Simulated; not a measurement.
Space group P-3m1 (No. 164). a = 3.365 Å, b = 3.365 Å, c = 8.896 Å, α = 90.00°, β = 90.00°, γ = 120.00°
| atom | site | symmetry | x | y | z |
| --- | --- | --- | --- | --- | --- |
| Ca | 2d | 3m. | 0.3333 | 0.6667 | 0.3033 |
| Zr | 1a | -3m. | 0.0000 | 0.0000 | 0.0000 |
| N | 2d | 3m. | 0.6667 | 0.3333 | 0.1406 |

Equation of state of this Ca2ZrN2 structure (not necessarily the ground state), with shape and atoms relaxed at each volume where symmetry leaves them free. It has no gap at any of these volumes. All numbers below come from DFT PBE, scalar-relativistic, plane waves, PAW.

Cutoff 420 eV; k points 12×12×4 on the computed 5-atom cell (Γ-centred); Gaussian smearing, width 0.10 eV; no spin polarisation.

```csv
V (Å³/atom),E − E(largest V) (meV/atom),P (GPa)
15.349,44.85,13.61
15.872,7.58,9.32
16.396,-16.70,5.66
16.919,-29.94,2.58
17.442,-33.91,-0.01
17.965,-30.20,-2.12
18.489,-20.30,-3.79
19.186,0.00,-5.35
```

**Question.** Fit a third-order Birch–Murnaghan equation, E = E0 + (9V0B0/16)·[(x − 1)³B0' + (x − 1)²(6 − 4x)] with x = (V0/V)^(2/3), to E(V).

**Answer.** V0 = 17.44 Å³/atom, B0 = 76 GPa, B0' = 5.5.

The cell was found from a proposed guess, not taken from experiment.

Of two of the runs behind this (PBE cell relaxation; inputs of 5 atoms), the shorter took 23 s of wall time and the longer 79 s, on one thread of Intel Xeon at 2.5 GHz (Skylake/Cascade Lake). The hosts were shared with other jobs. The program was a development build.
